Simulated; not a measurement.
Computed with an electronic-structure code, DFT PBE, scalar-relativistic, plane waves, PAW. Settings: cutoff 420 eV, Γ-centred meshes spaced at most about 0.3 Å⁻¹, and about 0.25 Å⁻¹ or finer for metals (2π included), Gaussian smearing. No spin polarisation.

These are static total energies at zero pressure.

Two forms of Hf2ScO2 were relaxed alike.

A.

```cif
data_structure
_symmetry_space_group_name_H-M 'P6_3/mmc'
_symmetry_Int_Tables_number 194
_cell_length_a 3.1893
_cell_length_b 3.1893
_cell_length_c 15.7758
_cell_angle_alpha 90.000
_cell_angle_beta 90.000
_cell_angle_gamma 120.000
_cell_volume 138.96
loop_
_atom_site_label
_atom_site_type_symbol
_atom_site_symmetry_multiplicity
_atom_site_Wyckoff_symbol
_atom_site_fract_x
_atom_site_fract_y
_atom_site_fract_z
_atom_site_occupancy
Hf1 Hf 4 f 0.66667 0.33333 0.42256 1
Sc1 Sc 2 c 0.33333 0.66667 0.25000 1
O1 O 4 e 0.00000 0.00000 0.33528 1
```

B.

```cif
data_structure
_symmetry_space_group_name_H-M 'P-3m1'
_symmetry_Int_Tables_number 164
_cell_length_a 3.1720
_cell_length_b 3.1720
_cell_length_c 7.9444
_cell_angle_alpha 90.000
_cell_angle_beta 90.000
_cell_angle_gamma 120.000
_cell_volume 69.22
loop_
_atom_site_label
_atom_site_type_symbol
_atom_site_symmetry_multiplicity
_atom_site_Wyckoff_symbol
_atom_site_fract_x
_atom_site_fract_y
_atom_site_fract_z
_atom_site_occupancy
Hf1 Hf 2 d 0.66667 0.33333 0.34196 1
Sc1 Sc 1 a 0.00000 0.00000 0.00000 1
O1 O 2 d 0.66667 0.33333 0.84874 1
```

Problem. Which would you expect to be lower, and how large is the difference?

Solution. A is lower, by 26 meV/atom. A has space group P6_3/mmc (No. 194), 13.9 Å³/atom and no gap on its mesh; B has space group P-3m1 (No. 164), 13.8 Å³/atom and no gap. In A, around Hf lie 3 O at 2.30 Å, 9 Hf at 3.06–3.19 Å and 3 Sc at 3.29 Å; Sc has 6 O at 2.28 Å, 6 Sc at 3.19 Å and 6 Hf at 3.29 Å; around O lie 3 Sc at 2.28 Å, 3 Hf at 2.30 Å and 1 O at 2.69 Å. In B, Hf has 3 O at 2.38 Å, 9 Hf at 3.11–3.17 Å and 3 Sc at 3.28 Å; Sc is surrounded by 6 O at 2.19 Å, 6 Sc at 3.17 Å and 6 Hf at 3.28 Å; around O lie 3 Sc at 2.19 Å and 3 Hf at 2.38 Å. Both come from invented guesses.

For metals, differences of a few meV/atom aren't resolved. Spin–orbit coupling, which can matter for Hf, is left out. In P-3m1 an odd number of electrons in the primitive cell allows no gap without spin; a larger cell or a magnetic state could open one. A magnetic state wasn't ruled out in cells without spin, among them P-3m1. Cells relaxed within their symmetry can be saddle points.
